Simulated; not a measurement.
Computed with DFT PBE, scalar-relativistic, plane waves, PAW. All cells share a 420 eV cutoff and Γ-centred k meshes spaced about 0.3 Å⁻¹ or finer (0.25 for metals, 2π included). No spin polarisation.

This relaxed Be2ZnO3 cell comes from a structure search over trial cells.

```cif
data_structure
_symmetry_space_group_name_H-M 'P 1'
_symmetry_Int_Tables_number 1
_cell_length_a 5.0289
_cell_length_b 5.0289
_cell_length_c 4.6336
_cell_angle_alpha 90.000
_cell_angle_beta 90.000
_cell_angle_gamma 59.775
_cell_volume 101.25
loop_
_atom_site_label
_atom_site_type_symbol
_atom_site_fract_x
_atom_site_fract_y
_atom_site_fract_z
_atom_site_occupancy
Be1 Be 0.51373 0.83389 0.00494 1
Be2 Be 0.83389 0.51373 0.50494 1
Be3 Be 0.16611 0.48627 0.00494 1
Be4 Be 0.48627 0.16611 0.50494 1
Zn1 Zn 0.18000 0.82000 0.49559 1
Zn2 Zn 0.82000 0.18000 0.99559 1
O1 O 0.54856 0.83575 0.36468 1
O2 O 0.16425 0.45144 0.36468 1
O3 O 0.78386 0.21614 0.42947 1
O4 O 0.83575 0.54856 0.86468 1
O5 O 0.45144 0.16425 0.86468 1
O6 O 0.21614 0.78386 0.92947 1
```

Question: Does it survive phonon and random-displacement tests?

Answer: As far as tested, yes. The phonons on a 2×2×2 q mesh of the computed 12-atom cell show no imaginary mode. After random moves of the atoms it relaxes back. The optical modes at Γ run from 152 to 771 cm⁻¹ without the long-range field that lifts LO modes in polar insulators, and the highest mode on the mesh lies at 903 cm⁻¹. Be is surrounded by 4 O at 1.66–1.68 Å; around Zn lie 4 O at 1.99–2.02 Å; O on a site of symmetry 1 has 3 Be at 1.66–1.68 Å and 1 Zn at 1.99 Å; O on a site of symmetry m has 2 Be at 1.67 Å and 2 Zn at 2.01–2.02 Å.

Wall time of the runs, where recorded: PBE cell relaxation (12 atoms), 71 s on one thread; PBE phonon run, 19 min on 3 threads. They ran on Intel Xeon Platinum 8488C (Sapphire Rapids). Launch command of the longer: `dft run input.yaml --threads 3 --pin off --max-ram 7680MiB --backend cpu --events-out ev --progress --plain --runs-dir out`. This isn't a like-for-like benchmark. The hosts were shared with other jobs. The program was a development build.
